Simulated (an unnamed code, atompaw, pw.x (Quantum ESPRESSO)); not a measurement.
# What a changed setting does to a pw.x run (fcc Si)

Potential: PAW, atompaw 4.2.0.5, PBEsol; core [Ne], reference 3s2 3p2; waves: 3s (bound): rc 2.25 bohr; 3s channel at 0.25 Ry: rc 1.45 bohr; 3p (bound): rc 2.25 bohr; 3p channel at 1.95 Ry: rc 2.25 bohr; 3d channel at 0.05 Ry: rc 1.90 bohr; 3d channel at 2.45 Ry: rc 1.90 bohr; local part: ultrasoft scheme with l = 3 at 0.5 Ry, radius 1.70 bohr; core correction: smooth core density matched at 1.55 bohr; augmentation: sinc compensation charge, radius 1.95 bohr; PAW radius 2.25 bohr; waves and projectors: custom rrkj vanderbiltortho.

The reference run (k-mesh 15³, cutoffs 40/400 Ry, Fermi–Dirac 0.01 Ry, mixing_beta 0.4, conv_thr 1e-9, no spin) gives 0.34 GPa at 14.001 Å³/atom, where all-electron LAPW gives 0.43 GPa. This run, with its own iteration cap, changes k-mesh shift to 1.

```
&control
  calculation='scf', prefix='x', pseudo_dir='./', outdir='./tmp', tstress=.true., disk_io='none'
/
&system
  ibrav=0, nat=1, ntyp=1, ecutwfc=40, ecutrho=400, nbnd=9,
  occupations='smearing', smearing='fd', degauss=0.01
/
&electrons
  conv_thr=1e-09, mixing_beta=0.4, electron_maxstep=50
/
ATOMIC_SPECIES
Si 1.0 Si.UPF
CELL_PARAMETERS angstrom
  0.00000000 1.91297673 1.91297673
  1.91297673 0.00000000 1.91297673
  1.91297673 1.91297673 0.00000000
ATOMIC_POSITIONS crystal
Si 0.0000 0.0000 0.0000
K_POINTS automatic
15 15 15 1 1 1
```

```bash
pw.x < Si.scf.in > Si.scf.out
```

Q: How does the run end?

A: It converges in 7 iterations; the free energy moves by -1.7 meV/atom and the pressure by +0.06 GPa.

```
Message from routine setup:
     using ibrav=0 with symmetry is DISCOURAGED, use correct ibrav instead
     lattice parameter (alat)  =       5.1124  a.u.
     unit-cell volume          =      94.4834 (a.u.)^3
     number of electrons       =         4.00
     number of Kohn-Sham states=            9
     kinetic-energy cutoff     =      40.0000  Ry
     charge density cutoff     =     400.0000  Ry
     scf convergence threshold =      1.0E-09
     Exchange-correlation= SLA PW PSX PSC
     number of k points=   344  Fermi-Dirac smearing, width (Ry)=  0.0100
     negative rho (up, down):  3.398E-05 0.000E+00
     iteration #  1     ecut=    40.00 Ry     beta= 0.40
     negative rho (up, down):  2.996E-05 0.000E+00
     total energy              =     -45.61163961 Ry
     estimated scf accuracy    <       0.00522698 Ry
     iteration #  2     ecut=    40.00 Ry     beta= 0.40
     negative rho (up, down):  3.983E-05 0.000E+00
     total energy              =     -45.60933448 Ry
     estimated scf accuracy    <       0.00135573 Ry
     iteration #  3     ecut=    40.00 Ry     beta= 0.40
     negative rho (up, down):  1.339E-04 0.000E+00
     total energy              =     -45.60969344 Ry
     estimated scf accuracy    <       0.00001161 Ry
     iteration #  4     ecut=    40.00 Ry     beta= 0.40
     negative rho (up, down):  1.845E-04 0.000E+00
     total energy              =     -45.60970834 Ry
     estimated scf accuracy    <       0.00000074 Ry
     iteration #  5     ecut=    40.00 Ry     beta= 0.40
     negative rho (up, down):  1.949E-04 0.000E+00
     total energy              =     -45.60970842 Ry
     estimated scf accuracy    <       0.00000007 Ry
     iteration #  6     ecut=    40.00 Ry     beta= 0.40
     negative rho (up, down):  1.985E-04 0.000E+00
     total energy              =     -45.60970842 Ry
     estimated scf accuracy    <          2.7E-09 Ry
     iteration #  7     ecut=    40.00 Ry     beta= 0.40
     negative rho (up, down):  1.983E-04 0.000E+00
     the Fermi energy is    11.1768 ev
!    total energy              =     -45.60970842 Ry
     estimated scf accuracy    <          2.1E-12 Ry
     smearing contrib. (-TS)   =      -0.00190698 Ry
     The total energy is F=E-TS. E is the sum of the following terms:
     one-electron contribution =       5.19996292 Ry
     hartree contribution      =       0.02729088 Ry
     xc contribution           =      -2.96057423 Ry
     ewald contribution        =     -10.14630021 Ry
     one-center paw contrib.   =     -37.72818080 Ry
     convergence has been achieved in   7 iterations
     negative rho (up, down):  1.983E-04 0.000E+00
          total   stress  (Ry/bohr**3)                   (kbar)     P=        3.98
     Message from routine punch:
     Nothing written, as per user request (disk_io='none')
```

The run took about 26 s on one core of a shared host (AMD EPYC 7R43 64-Core Processor, 256 threads, 1004 GiB, load 116).

The version of Quantum ESPRESSO was 7.5.
